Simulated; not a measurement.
CrSe, DFT, PBE, all-electron PAW with datasets made for the crystal, scalar-relativistic, run on 1 thread of Arm Neoverse V1 on a shared host.

The cell was built from the zincblende type and relaxed in the same program; it needn't be a known or the stable phase. The listed cell was then made from it by scaling, straining or moving an atom.

Command: `dft run input.yaml --threads 1 --pin off --max-ram 3072MiB --backend cpu --events-out ev --progress --plain --runs-dir out`

```yaml
crystal:
  lattice:
    - [0.0, 2.854674722, 2.854674722]
    - [2.854674722, 0.0, 2.854674722]
    - [2.854674722, 2.854674722, 0.0]
  atoms:
    - { symbol: Cr, position: [0.0, 0.0, 0.0], spin: 3.0 }
    - { symbol: Se, position: [0.25, 0.25, 0.25] }
magnetization:
  spin_polarized: true
kpoints:
  mp_grid: { grid: [10, 10, 10] }
scf:
  occupations: { method: fermi_dirac, width: 0.08 }
hamiltonian:
  xc: pbe
  pseudopotentials: { kind: all_electron, datasets: crystal }
output:
  forces: true
  stress: true
  eigenvalues: true
  efg: { contact_densities: true }
```

How large is the problem that the program sets up?

47 irreducible k-points, 725 plane waves at Γ, 21 bands.

Estimate the wall time.

59 s of wall time for 10 SCF iterations. Times on shared machines scatter by tens of per cent.

And the same cell and mesh by all-electron LAPW, asked for forces, stress, eigenvalues, on the same hardware?

100 s.

And the same cell and mesh by PAW with the default files, asked for forces, stress, eigenvalues, efg, on the same hardware?

16 s.
